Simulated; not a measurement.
Computed with DFT PBE, scalar-relativistic, plane waves, PAW. All cells share a 420 eV cutoff and Γ-centred k meshes spaced about 0.3 Å⁻¹ or finer (0.25 for metals, 2π included). No spin polarisation.

All energies are static (0 K, no zero-point motion).

Compare these two cells of GaIr5, each relaxed at this level.

A.

```xyz
6
Lattice="2.7662 0.0000 0.0000 -1.3831 2.3956 0.0000 0.0000 0.0000 13.1123" Properties=species:S:1:pos:R:3 pbc="T T T"
Ga    0.0000    0.0000    0.0000
Ir    0.0000    1.5970    2.1008
Ir    1.3831    0.7985    4.3468
Ir    1.3831    0.7985   11.0114
Ir    0.0000    1.5970    8.7655
Ir    0.0000    0.0000    6.5561
```

B.

```xyz
6
Lattice="2.7633 0.0000 0.0000 0.0000 2.7633 0.0000 0.0000 0.0000 11.3656" Properties=species:S:1:pos:R:3 pbc="T T T"
Ga    1.3817    1.3817    0.0000
Ir    1.3817    1.3817    3.7687
Ir    1.3817    1.3817    7.5969
Ir    0.0000    0.0000    1.8467
Ir    0.0000    0.0000    9.5189
Ir    0.0000    0.0000    5.6828
```

Problem. Which placement of the atoms is lower in energy, and by how much?

Solution. They are level within the accuracy (2 meV/atom apart, with B the lower in these runs). The two share one framework of sites and differ in which element sits where. A has Ga and Ir ordered on fcc sites, space group P-3m1 (No. 164), 14.5 Å³/atom and no gap on its mesh; B has Ga and Ir ordered on fcc sites, space group P4/mmm (No. 123), 14.5 Å³/atom and no gap. Counting all near atoms (those within 1.25 times the shortest distance at each site), A and B both have Ga 12, Ir 12. Both come from trial cells of a structure search.

The k mesh leaves some 4 meV/atom of noise in the energy of each metallic cell. These runs have no spin–orbit coupling, which can matter for Ir. Trial moments fell under 0.15 μB along the way in P-3m1 and P4/mmm; another start might hold them. With atoms moved at random, A and B came back.

Wall time of the runs, where recorded: PBE single point (2 runs, 6 atoms), 4 to 5.8 s each on one thread; PBE cell relaxation (2 runs, 6 atoms), 24 to 33 s each on one thread; PBE phonon run, 13 min on 3 threads. They ran on AMD EPYC 9R45 (Zen 5). Launch command of the longest: `dft run input.yaml --threads 3 --pin off --max-ram 7680MiB --backend cpu --events-out ev --progress --plain --runs-dir out`. Each time covers all that its run computed. The hosts were shared, and the program was a development build.
